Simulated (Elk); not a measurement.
## A metal with nuclear charge 44.46 (Ru–Rh)

In a virtual crystal each site holds one averaged atom with a fractional nuclear charge, a model of a random alloy or of doping without local disorder.

Elk 11.2.3 (with local patches), all-electron APW+lo, PBEsol, scalar-relativistic bands, R·Kmax = 7.5, lmax = 8, energies extrapolated to zero smearing, Fermi–Dirac smearing of 0.054 eV, spheres of 2.31 bohr, meshes bcc 18×18×18, fcc 18×18×18, hcp 17×17×9; all structures at 13.06 Å³/atom, hcp at c/a = 1.62. For eight real non-magnetic metals such differences agreed with a second LAPW code within 2 meV/atom on the same meshes, but the meshes themselves leave up to 10 meV/atom. N(EF) comes from the interpolated density of states. The volume was set, not relaxed.

Q: Which structure is lowest at this volume?

A: hcp, 33 meV/atom below fcc:

```tsv
structure	E − E(bcc, no spin) (meV/atom)	N(EF), interpolated DOS (states/eV/atom)
bcc	0.0	1.93
fcc	-569.9	0.99
hcp	-603.1	0.98
```

Run times: 3 timed runs behind this took 30 to 70 s of wall time each, on one thread of Arm Neoverse N1. Launch command: `OMP_NUM_THREADS=1 elk`. The hosts were shared, so the times are rough.
